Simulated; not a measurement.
**Ionic part of the dielectric constant of Mo₃WSe₈, mode by mode**

Computed with DFT PBE, scalar-relativistic, plane waves, PAW. Plane waves to 420 eV; Γ-centred k mesh 12×12×1; fixed occupations. No spin polarisation. Phonons by linear response, acoustic sum rule imposed.

Space group P-6m2 (No. 187), hexagonal, a = 3.321 Å, c = 30.334 Å. Mo on a site of symmetry -6m2 has 6 Se at 2.54 Å; Mo on a site of symmetry 3m has 6 Se at 2.54 Å; W has 6 Se at 2.55 Å; Se on its first site is surrounded by 3 Mo at 2.54 Å; Se on its second site is surrounded by 3 W at 2.55 Å; around Se on its third site lie 3 Mo at 2.54 Å; 1 more site not described.

It was reached by relaxing an invented guess, and it needn't be the stable form of this composition. Spin–orbit coupling is left out, which matters for heavy elements. Modes under 40 cm⁻¹ are poorly fixed. No dispersion correction is applied, so modes and constants that involve weak contacts between layers, chains or molecules come out too soft.

The primitive cell has V = 289.66 Å³ and ε∞,xx = 14.109. Each polar mode adds Δε = (4.92064×10⁷/V)·S/ν² along x, with S its oscillator strength in e²/amu, ν in cm⁻¹ and V in Å³.

Task: From these modes, find each Δε and ε0,xx.
```json
{"ν (cm⁻¹)": "238.67", "S_xx (e²/amu)": "0.01618"}
{"ν (cm⁻¹)": "276.98", "S_xx (e²/amu)": "0.1333"}
{"ν (cm⁻¹)": "277.00", "S_xx (e²/amu)": "0.02207"}
```

Result:
| ν (cm⁻¹) | Δε |
| --- | --- |
| 238.67 | 0.05 |
| 276.98 | 0.30 |
| 277.00 | 0.05 |

The sum is 0.40, so ε0,xx = 14.51; the run's tensor has 14.50.

Run time: the PBE phonon run behind this took 20 min on 4 threads of Arm Neoverse V2, with a peak memory of 5.3 GiB. The command was `dft run input.yaml --threads 4 --pin off --max-ram 8192MiB --backend cpu --events-out ev --progress --plain --runs-dir out`. The host was shared, so the time is rough. The program was a development build.
